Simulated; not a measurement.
Level: PBE, no spin polarisation; 420 eV; 9×9×5 Γ-centred mesh; fermi-dirac occupations (width 0.1 eV); the program, fixed geometry.

Computed maps in the lattice plane spanned by b (left to right, 4.42 Å, 13 points from zero) and c (bottom to top, 7.21 Å, 22 points from zero), 90° apart, at height 0.333 along a. The fields are smooth PAW ones with compensation charges, not the true ones near nuclei.

Valence density. Digits on a logarithmic scale: 0 up to 0.03 e/Å³, each further digit a factor of 1.6, 9 from 1.3 e/Å³ up:
```
4599999754454
4469998644555
4446775444555
3333333334444
3222222223333
2111111122232
1111111112222
2122222212222
2233433322332
3445655433343
4567877644444
4679998754334
4689999754333
4689999754223
3579999753212
3467887542111
2356665432111
1345554321111
2346775421111
2469998532222
3599999743333
4599999854444
```

ELF. Ten even steps from '0' (0.04) to '9' (0.87):
```
2069999304776
4027996116777
5102441026777
5200000035666
3210000124554
2110000112332
1000000001111
0011111100000
0134544210000
0367777520000
1688888840000
2898678961000
4896127972000
5896127983000
5888668873001
3789998862001
2478888631000
1112222110000
0001321000111
0037986100221
0169999401343
1179999502564
```

Task: The cell is LuSe. Which atoms lie within 0.2 Å of this plane, and where (fractions of b and c)?

Result: Lu at (0.33, 0.00), Se at (0.33, 0.39). The whole cell:
```
CELL_PARAMETERS angstrom
2.20993 3.82772 0.00000
-2.20993 3.82772 0.00000
0.00000 0.00000 7.20911
ATOMIC_POSITIONS crystal
Lu 0.33333 0.33333 0.00000
Lu 0.66667 0.66667 0.50000
Se 0.33333 0.33333 0.38500
Se 0.66667 0.66667 0.88500
```

Origin: a known structure type with other elements, at an estimated volume, so it need not be a known compound. Caveats: many states at the Fermi level without spin polarisation, so a magnetic state may lie lower.

Cost: the run behind this (4 atoms in its input) needed 87 s on one thread (processor not recorded). The program was a development build.
